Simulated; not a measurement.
Equation of state of lithium, simple cubic

These are results of DFT, LDA (PW92), plane waves (420 eV) with PAW, scalar-relativistic, not measurements. (PAW data from PBE, frozen cores regenerated.)

The cell is scaled uniformly from the relaxed one, with fractional coordinates and shape fixed. Energies are extrapolated to zero smearing, pressures are those at the given smearing. Magnetic state: spin not included.

| V (Å³/atom) | E − E₀ (meV/atom) | P (GPa) |
| --- | --- | --- |
| 16.767 | 13.0 | 2.07 |
| 17.529 | 5.2 | 1.24 |
| 18.291 | 1.1 | 0.55 |
| 19.053 | 0.0 | -0.03 |
| 19.816 | 1.5 | -0.52 |
| 20.578 | 5.1 | -0.93 |
| 21.340 | 10.5 | -1.28 |

**Question.** Fit a third-order Birch-Murnaghan equation.

**Answer.** V₀ = 18.98 Å³/atom, B₀ = 13.6 GPa, B₀′ = 3.3.

Time and hardware: 7 timed runs behind this needed 0.35 to 0.38 s of wall time each (median 0.36 s), on 2 threads (processor not recorded). The program was a development build.
